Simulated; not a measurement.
Level of theory: DFT PBE, scalar-relativistic, plane waves, PAW. All cells share a 420 eV cutoff and Γ-centred k meshes spaced at most about 0.3 Å⁻¹ (about 0.25 or finer for metals, 2π included). No spin polarisation.

Temperature and zero-point effects are left out.

Two forms of Al3Sb2P were relaxed alike.

A.

```
CELL_PARAMETERS angstrom
3.72634 0.00000 0.00000
-1.86317 3.22711 0.00000
0.00000 0.00000 11.01236
ATOMIC_POSITIONS crystal
Al 0.66667 0.33333 0.04868
Al 0.66667 0.33333 0.41563
Al 0.00000 0.00000 0.57953
Sb 0.33333 0.66667 0.75130
Sb 0.33333 0.66667 0.24917
P 0.00000 0.00000 0.95569
```

B.

```
CELL_PARAMETERS angstrom
4.07830 0.00000 0.00000
0.00000 4.07830 0.00000
0.00000 0.00000 8.59863
ATOMIC_POSITIONS crystal
Al 0.50000 0.00000 0.01602
Al 0.00000 0.50000 0.01602
Al 0.00000 0.00000 0.21556
Sb 0.50000 0.50000 0.37330
Sb 0.00000 0.00000 0.52633
P 0.50000 0.50000 0.85277
```

Question: Which would you expect to be lower, and how large is the difference?

Answer: B is lower, by 22 meV/atom. A has space group P3m1 (No. 156), 22.1 Å³/atom and no gap on its mesh; B has space group P4mm (No. 99), 23.8 Å³/atom and no gap. Counting P or Sb atoms around Al (for each partner element, those within 1.25 times its shortest distance or 1.15 times the sum of covalent radii, where it is the nearest in units of that sum or under 1.3; a plus sign parts groups by distance over the sum of covalent radii; a slash parts the counts of unlike sites), A has Al 3/3+3 and B has Al 2/1+4. Even the lower one lies +0.08 eV/atom against the reference forms of the elements (uncorrected), so neither is stable at this level. In A, Al on its first site has 3 P at 2.38 Å and 3 Sb at 3.08 Å; Sb on its first site is surrounded by 3 Al at 2.86 Å and 3 P at 3.11 Å; P has 3 Al at 2.38 Å and 3 Sb at 3.11 Å; 3 more sites not described. In B, Al on a site of symmetry 2mm has 2 P at 2.48 Å, 2 Al at 2.66 Å and 4 Al at 2.88 Å; Sb on its first site has 4 Sb at 3.17 Å and 4 Al at 3.19 Å; P is surrounded by 4 Al at 2.48 Å; 2 more sites not described. Both come from invented guesses.

The k mesh leaves some 4 meV/atom of noise in the energy of each metallic cell. Weakly bound directions are ill-defined at this level, which has no dispersion term (P4mm), and this can change margins and order among such cells. Spin–orbit coupling, which can matter for Sb, is left out. Cells relaxed within their symmetry can be saddle points.
